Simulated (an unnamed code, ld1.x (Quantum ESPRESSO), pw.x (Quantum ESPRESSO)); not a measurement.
**Equation-of-state test of one RRKJ potential (calcium)**

calcium, norm-conserving RRKJ (Kleinman–Bylander form), made with ld1.x (Quantum ESPRESSO) 7.5 (PBEsol, scalar-relativistic). Core [Ar], reference 3d0 4s2 4p0. Waves: 4p (bound, empty): rc 4.15 bohr; 3d (bound, empty): rc 2.70 bohr; 4s (bound): rc 3.00 bohr. Local part: the s channel. Core correction: Bessel-smoothed model core, default radius (core density twice the valence density). rho0 = 0.001.

Crystal test: fcc Ca in pw.x 7.5, no spin, 10³ k-points, Fermi–Dirac smearing 0.01 Ry, cutoffs 50/200 Ry. The reference is all-electron LAPW (unnamed code) with the same functional, mesh and smearing; V0 and B0 come from Birch–Murnaghan fits to the pressures at five volumes. Errors are pseudo minus all-electron; Δ is the rms difference of the E(V) curves that follow from these fits, minima aligned, over ±6 % about the mean V0. Mesh and smearing are coarse, so the numbers serve the comparison and aren't converged zero-temperature values; the lattice is a test structure that the element need not adopt.

All-electron: a0 = 5.458 Å (V0 = 40.66 Å³/atom), B0 = 18.1 GPa.

Task: How far does the potential miss the all-electron equation of state?

Result: mean pressure error (GPa): +0.19; a0 (Å): 5.476; a0 error (%): +0.32; B0 error (%): +2.4; Δ (meV/atom): 1.6. The largest radius (4.15 bohr) exceeds half the bond length (3.65 bohr), so the spheres overlap, which is one possible source of error among others.

```json
{"V (Å³/atom)": "38.659", "P all-electron (GPa)": "0.99", "P pseudo (GPa)": "1.23"}
{"V (Å³/atom)": "39.677", "P all-electron (GPa)": "0.46", "P pseudo (GPa)": "0.67"}
{"V (Å³/atom)": "40.694", "P all-electron (GPa)": "-0.02", "P pseudo (GPa)": "0.16"}
{"V (Å³/atom)": "41.711", "P all-electron (GPa)": "-0.45", "P pseudo (GPa)": "-0.29"}
{"V (Å³/atom)": "42.729", "P all-electron (GPa)": "-0.83", "P pseudo (GPa)": "-0.69"}
```

Task: At the middle volume, how do free energy and pressure move when the wave cutoff is lowered (ecutrho kept at four times it)?

Result:

| cutoff (Ry) | shift of F (meV/atom) | shift of P (GPa) |
| --- | --- | --- |
| 22 | +2.0 | -0.08 |
| 30 | +0.3 | -0.00 |
| 40 | +0.0 | +0.00 |

The run at the middle volume (47 k-points, 6 iterations) took about 13 s on one core of a shared host (Neoverse-N1, 64 threads, 124 GiB, load 58).
